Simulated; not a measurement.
Theory: DFT PBE, scalar-relativistic, plane waves, PAW. Cutoff 420 eV, Γ-centred meshes of about 0.25 Å⁻¹ or finer for metals and 0.3 Å⁻¹ for insulators (2π included), Gaussian smearing. No spin polarisation.

A search over trial structures of Al2W3 gave this relaxed cell.

```cif
data_structure
_symmetry_space_group_name_H-M 'I4/mmm'
_symmetry_Int_Tables_number 139
_cell_length_a 3.2174
_cell_length_b 3.2174
_cell_length_c 15.1278
_cell_angle_alpha 90.000
_cell_angle_beta 90.000
_cell_angle_gamma 90.000
_cell_volume 156.60
loop_
_atom_site_label
_atom_site_type_symbol
_atom_site_symmetry_multiplicity
_atom_site_Wyckoff_symbol
_atom_site_fract_x
_atom_site_fract_y
_atom_site_fract_z
_atom_site_occupancy
Al1 Al 4 e 0.00000 0.00000 0.20042 1
W1 W 2 a 0.00000 0.00000 0.00000 1
W2 W 4 e 0.00000 0.00000 0.39899 1
```

Problem. Does it survive phonon and random-displacement tests?

Solution. As far as tested, yes. The phonons at Γ show no imaginary mode. (Phonon run: 14×14×14 k mesh, Gaussian smearing of 0.10 eV.) After random moves of the atoms it relaxes back. Other q points weren't tested. The optical modes at Γ run from 123 to 360 cm⁻¹. Al is surrounded by 4 Al at 2.73 Å, 4 W at 2.73 Å, 2 W at 3.00–3.03 Å and 4 Al at 3.22 Å; W on a site of symmetry 4/mmm has 8 W at 2.74 Å, 2 Al at 3.03 Å and 4 W at 3.22 Å; around W on a site of symmetry 4mm lie 4 Al at 2.73 Å, 4 W at 2.74 Å, 1 Al at 3.00 Å and 5 W at 3.06–3.22 Å.

These runs have no spin–orbit coupling, which can matter for W. Phonons of metals hang on the k mesh and the smearing.

Wall time of the runs, where recorded: PBE cell relaxation (5 atoms), 2 min on one thread; PBE phonon run, 11 min on 3 threads. They ran on Intel Xeon Platinum 8259CL (Skylake/Cascade Lake). Launch command of the longer: `dft run input.yaml --threads 3 --pin off --max-ram 7680MiB --backend cpu --events-out ev --progress --plain --runs-dir out`. The times give a sense of scale, and aren't a controlled comparison. The hosts were shared, so the times are rough. The program was a development build.
